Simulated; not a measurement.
All numbers below come from DFT PBE, scalar-relativistic, plane waves, PAW. Settings: cutoff 420 eV, Γ-centred meshes spaced at most about 0.3 Å⁻¹, and about 0.25 Å⁻¹ or finer for metals (2π included), Gaussian smearing. No spin polarisation.

All energies are static (0 K, no zero-point motion).

Problem. Order these relaxed structures of Al₅H by energy, lowest first, with the energy over the lowest of them.
1.

```cif
data_structure
_symmetry_space_group_name_H-M 'P4mm'
_symmetry_Int_Tables_number 99
_cell_length_a 4.1008
_cell_length_b 4.1008
_cell_length_c 6.1052
_cell_angle_alpha 90.000
_cell_angle_beta 90.000
_cell_angle_gamma 90.000
_cell_volume 102.67
loop_
_atom_site_label
_atom_site_type_symbol
_atom_site_symmetry_multiplicity
_atom_site_Wyckoff_symbol
_atom_site_fract_x
_atom_site_fract_y
_atom_site_fract_z
_atom_site_occupancy
Al1 Al 2 c 0.50000 0.00000 0.70840 1
Al2 Al 1 a 0.00000 0.00000 0.42834 1
Al3 Al 2 c 0.50000 0.00000 0.14394 1
H1 H 1 b 0.50000 0.50000 0.14996 1
```

2.

```cif
data_structure
_symmetry_space_group_name_H-M 'F-43m'
_symmetry_Int_Tables_number 216
_cell_length_a 7.4582
_cell_length_b 7.4582
_cell_length_c 7.4582
_cell_angle_alpha 90.000
_cell_angle_beta 90.000
_cell_angle_gamma 90.000
_cell_volume 414.86
loop_
_atom_site_label
_atom_site_type_symbol
_atom_site_symmetry_multiplicity
_atom_site_Wyckoff_symbol
_atom_site_fract_x
_atom_site_fract_y
_atom_site_fract_z
_atom_site_occupancy
Al1 Al 4 d 0.25000 0.25000 0.75000 1
Al2 Al 16 e 0.12545 0.37455 0.12545 1
H1 H 4 a 0.00000 0.00000 0.00000 1
```

Solution. 1 (0 meV/atom), 2 (278 meV/atom). Forms: cell 1 P4mm; cell 2 F-43m. Counting Al atoms around H (those within 1.25 times the shortest such distance or 1.15 times the sum of covalent radii, 1.27 where that leaves under three; the shortest distance is added where it exceeds 1.18 times the sum of covalent radii): cell 1 has H 4; cell 2 has H 16 from 3.1 Å. Both come from invented guesses. The lowest form computed isn't among them: it has space group P-6m2 (No. 187), 14.4 Å³/atom and lies 92 meV/atom below the best shown. Even the lowest of the cells shown lies +0.26 eV/atom against the elements.

H stands nearly free of neighbours here, and without spin polarisation the energy of such atoms comes out too high. With hydrogen, zero-point motion can shift such differences by 10 meV/atom or more. Cells relaxed within their symmetry can be saddle points. Some structure types and database cells were kept out of the candidates from the start, so a known form may be missing.
